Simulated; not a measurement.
**A sheet of WS2 under strain**

A free-standing layer, 3 atoms in a cell of 3.159 × 3.159 Å at 120° (1H type), 3.15 Å between its outer nuclei, the layer of the known bulk crystal. The program: PBE+D3(BJ), PAW, 420 eV, 12×12×1 mesh. It is strained by x per cent equally along both axes, atoms relaxed; y is the tensile stress along x per length. The small cell can't ripple, as a free sheet would under compression.

```
x (%) y (N/m)
 -4.0    -8.64
 -2.0    -3.96
  0.0     0.00
  2.0     3.37
  4.0     6.24
  7.0        ?
```

**Question.** Fit y = c1 x + c2 x² to the other rows, give the stiffness, and predict the missing row.

**Answer.** Least squares on the rows shown. y = 1.855 x − 0.07493 x². The stiffness C11 + C12 is 100 c1 = 186 N/m, and the parabola would peak at x = 12 %, far outside the rows, so that is no strength. At x = 7.0 the fit asked for gives 9.31 N/m. The run gave 9.77 N/m, so the fit is 0.46 N/m too low, 2.5 % of the span of the series, against an rms of 0.03 N/m on the fitted rows. The row lies outside the fitted range. With a term in x³ added, a fit to the same known rows predicts 9.88 N/m, so most of the miss is curvature that the known rows already hold.

Spin–orbit coupling is left out, which can shift energies with elements as heavy as these.

Wall times with 3 atoms in the input, where recorded: PBE+D3(BJ) cell relaxation, 16 s; PBE+D3(BJ) relaxation (5 runs), 19 to 28 s each. They ran on one thread of Intel Xeon 6975P-C (Granite Rapids). The times give a sense of scale, and aren't a controlled comparison. The hosts were shared, so the times are rough. The program was a development build.
